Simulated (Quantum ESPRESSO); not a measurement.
**PtS: single point with PBEsol+U**

Crystal: PtS.

```
CELL_PARAMETERS angstrom
3.95576 0.00000 0.00000
-1.97788 3.42579 0.00000
0.00000 0.00000 5.51336
ATOMIC_POSITIONS crystal
Pt 0.00000 0.00000 0.00000
Pt 0.00000 0.00000 0.50000
S 0.33333 0.66667 0.25000
S 0.66667 0.33333 0.75000
```

The cell comes from a database or a generator and needn't be the stable form of this composition.

```yaml
Program: Quantum ESPRESSO 7.5
Task: single point
Functional: PBEsol
Potentials_or_basis: PseudoDojo 0.4.1 SR PBEsol standard
Cutoff: 1143 eV
Density_cutoff: 4572 eV
k_mesh: 6 × 6 × 4
Occupations: gaussian, width 0.05 eV
Spin: collinear spin, antiferromagnetic start
Starting_moments: "[2.0, -2.0, 0.0, 0.0] μB"
Hubbard_terms: Pt d U = 8 eV
Hubbard_projectors: atomic
Double: 1
Start_of_the_occupations: atomic
Moments_locked: none
Magnetic_state_asked_for: afm
Formal_shell_electrons: 1 d8, 2 d8
SCF_threshold: 1.6e-07 Ry
Most_SCF_iterations: 100
Mixing_ndim: 20
Mixing_beta: 0.7
```

- Pressure: -18.0 GPa
- Band gap on the k mesh: none (metal or under the smearing width)
- Net moment: 0.00 μB per cell
- Absolute moment: 0.00 μB per cell
- Valence electrons inside the program's atomic spheres: Pt 15.77; S 4.48

Stress tensor (GPa, compression positive):
```
-19.66   0.00   0.00
  0.00 -19.66   0.00
  0.00   0.00 -14.74
```

Levels at points of the mesh, in eV from the Fermi level:
Spin up:
| k point | band 20 | band 21 | band 22 | band 23 | band 24 | band 25 | band 26 | band 27 | band 28 | band 29 |
| --- | --- | --- | --- | --- | --- | --- | --- | --- | --- | --- |
| (0.00, 0.00, 0.00) | -2.59 | -1.82 | -1.82 | -0.88 | 0.79 | 1.46 | 2.14 | 2.14 | 3.50 | 6.67 |
| (0.00, 0.00, -0.50) | -4.83 | -2.51 | -2.51 | 0.74 | 0.74 | 0.74 | 0.74 | 4.16 | 4.16 | 8.26 |
| (0.00, -0.50, 0.00) | -3.21 | -3.17 | -2.69 | -2.65 | -2.05 | 1.68 | 1.90 | 4.81 | 5.20 | 5.39 |
| (0.00, -0.50, -0.50) | -4.01 | -3.18 | -3.18 | -0.04 | -0.04 | 0.34 | 0.34 | 3.18 | 3.18 | 8.98 |
Spin down:
| k point | band 20 | band 21 | band 22 | band 23 | band 24 | band 25 | band 26 | band 27 | band 28 | band 29 |
| --- | --- | --- | --- | --- | --- | --- | --- | --- | --- | --- |
| (0.00, 0.00, 0.00) | -2.59 | -1.82 | -1.82 | -0.88 | 0.79 | 1.46 | 2.14 | 2.14 | 3.50 | 6.67 |
| (0.00, 0.00, -0.50) | -4.83 | -2.51 | -2.51 | 0.74 | 0.74 | 0.74 | 0.74 | 4.16 | 4.16 | 8.26 |
| (0.00, -0.50, 0.00) | -3.21 | -3.17 | -2.69 | -2.65 | -2.05 | 1.68 | 1.90 | 4.81 | 5.20 | 5.39 |
| (0.00, -0.50, -0.50) | -4.01 | -3.18 | -3.18 | -0.04 | -0.04 | 0.34 | 0.34 | 3.18 | 3.18 | 8.98 |

Eigenvalues of the final occupation matrices:
| site | spin | trace | eigenvalues |
| --- | --- | --- | --- |
| Pt1 1 5d | 1 | 4.74 | 0.90 0.90 0.96 0.99 0.99 |
| Pt1 1 5d | 2 | 4.74 | 0.90 0.90 0.96 0.99 0.99 |
| Pt2 2 5d | 1 | 4.74 | 0.90 0.90 0.96 0.99 0.99 |
| Pt2 2 5d | 2 | 4.74 | 0.90 0.90 0.96 0.99 0.99 |

Run time: 5.5 min on 2 MPI ranks on Intel(R) Xeon(R) Processor @ 2.50GHz (Skylake/Cascade Lake) (shared host), peak memory 0.58 GiB a rank.

Caveat: the k mesh is coarse. Spin-orbit coupling is left out, which matters for the levels of Pt.
